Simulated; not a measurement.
# Be: forces and stress of a distorted cell

This is elemental Be in the bcc lattice (two-atom cell), strained and with atoms displaced, expanded.

Method: DFT, PBE, all-electron full-potential LAPW, scalar-relativistic, point nucleus. Occupations are Fermi–Dirac at 0.15 eV on a coarse k-mesh, 3×3×3 Γ-centred; the results hold for that mesh. In metals such a mesh can move stress, forces and moments by their own size. No spin polarisation.

Lattice vectors (Å):
```
 2.5715  0.0240 -0.0296
 0.0240  2.6768  0.0017
-0.0296  0.0017  2.6628
```

```csv
atom,x,y,z (fractional)
Be1,0.0238,0.1654,0.6404
Be2,0.5410,0.6255,0.1179
```

Forces (eV/Å): Be1 (0.212, -0.524, -0.272); Be2 (-0.212, 0.524, 0.272).

Stress (GPa; xx, yy, zz, yz, xz, xy; compression positive): -13.75, -13.39, -13.17, 0.29, -1.45, 0.20.

```json
{
 "All-electron E − TS, for this scheme": "-803.045 eV",
 "Pressure": "-13.44 GPa",
 "Largest force": "0.627 eV/Å"
}
```

(1) Repeat with r2SCAN by all-electron PAW datasets generated for the cell without frozen cores, scalar-relativistic, point nucleus.

(2) The same cell and mesh under LDA (PW92) by all-electron full-potential LAPW, scalar-relativistic, point nucleus: what changes?

## Answers

(1) Compared with PBE, the pressure goes down by 0.18 GPa to -13.62 GPa, and the forces move by 0.070 eV/Å (r.m.s. over the atoms).

| atom | Fx (eV/Å) | Fy (eV/Å) | Fz (eV/Å) |
| --- | --- | --- | --- |
| Be1 | 0.232 | -0.583 | -0.303 |
| Be2 | -0.232 | 0.583 | 0.303 |

(2) Relative to PBE, the pressure falls by 4.27 GPa to -17.71 GPa, and the forces move by 0.036 eV/Å (r.m.s. over the atoms).

Forces (eV/Å): Be1 (0.202, -0.493, -0.256); Be2 (-0.202, 0.493, 0.256).
